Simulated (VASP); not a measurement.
CuS:

```xyz
2
Lattice="3.4355 0.0000 0.0000 -1.7178 2.9753 0.0000 0.0000 0.0000 3.3529" Properties=species:S:1:pos:R:3 pbc="T T T"
Cu    0.0000    0.0000    0.0000
S     1.7178    0.9918    1.6765
```

Measurements of this composition are mostly on another form, of space group No. 194.

Base run:

```yaml
Program: VASP 6.6.1
Functional: r2SCAN
Potentials_or_basis: VASP PAW PBE potentials, release 64 (Cu, S)
Cutoff: 520 eV
k_mesh: 6 × 6 × 6
Occupations: gaussian, width 0.05 eV
Spin: no spin polarisation
Hubbard_terms: Cu d U = 5 eV
```

Its results: band gap on the k mesh none (metal or under the smearing width); pressure -10.5 GPa.

Task: The run is repeated on the same cell with these changes: spin from no spin polarisation to collinear spin, random start; further incar settings from ALGO = Normal; EDIFF = 1e-06 to ALGO = Normal; EDIFF = 1e-07; NBANDS = 20. What comes out?

Result: Band gap on the k mesh none (metal or under the smearing width); pressure -10.5 GPa; net moment 0.25 μB per cell; site moments Cu +0.07; S +0.13 μB.

Caveats: the PAW data sets were made with another functional, which shifts forces and pressure a little; U without spin polarisation on a metal has little footing (some runs).

Not every run made on this cell is shown here.

Timing: of two timed runs behind this (r2SCAN+U single point; inputs of 2 atoms), the shorter took 48 s of wall time and the longer 1.9 min, on one MPI rank of Intel Xeon 6975P-C (Granite Rapids). Launch command: `mpirun -np 1 vasp_std > vasp.out`. The hosts were shared with other jobs.
